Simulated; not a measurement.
Task: Write an input for a single-point calculation of PdSb with PBE (scalar-relativistic), a cutoff of 420 eV (density cutoff 4 times that), a Γ-centred 12×12×12 mesh and Gaussian smearing of 0.05 eV, without spin polarisation. Forces, stress and eigenvalues are wanted. The structure:
```
Pd Sb
1.0
     0.0000000000    2.7118364662    2.7118364662
     2.7118364662    0.0000000000    2.7118364662
     2.7118364662    2.7118364662    0.0000000000
Pd Sb
1 1
Direct
  0.5000000000 0.5000000000 0.5000000000
  0.0000000000 0.0000000000 0.0000000000
```

Result: 
```yaml
crystal:
  lattice:
    - [0.0, 2.7118364662, 2.7118364662]
    - [2.7118364662, 0.0, 2.7118364662]
    - [2.7118364662, 2.7118364662, 0.0]
  atoms:
    - { symbol: Pd, position: [0.5, 0.5, 0.5] }
    - { symbol: Sb, position: [0.0, 0.0, 0.0] }
basis:
  ecutwfc: 420
  ecutrho_ratio: 4
kpoints:
  mp_grid: { grid: [12, 12, 12] }
hamiltonian:
  xc: pbe
scf:
  occupations: { method: gaussian, width: 0.05 }
output:
  forces: true
  stress: true
  eigenvalues: true
```

Launched as:
```sh
dft run input.yaml --threads 2 --pin off --max-ram 2662MiB --backend cpu --events-out ev --progress --plain --runs-dir out
```

Run as written, it has 33 valence electrons, 749 plane waves at Γ, 48 symmetry operations and 72 irreducible k-points; it took 6 SCF iterations in all. Run time: 1.4 s on 2 threads of Arm Neoverse V2, on a shared host, peak memory 0.34 GiB.

This is a trial structure; measured cells of the compound in the Crystallography Open Database are in space group P63/mmc.
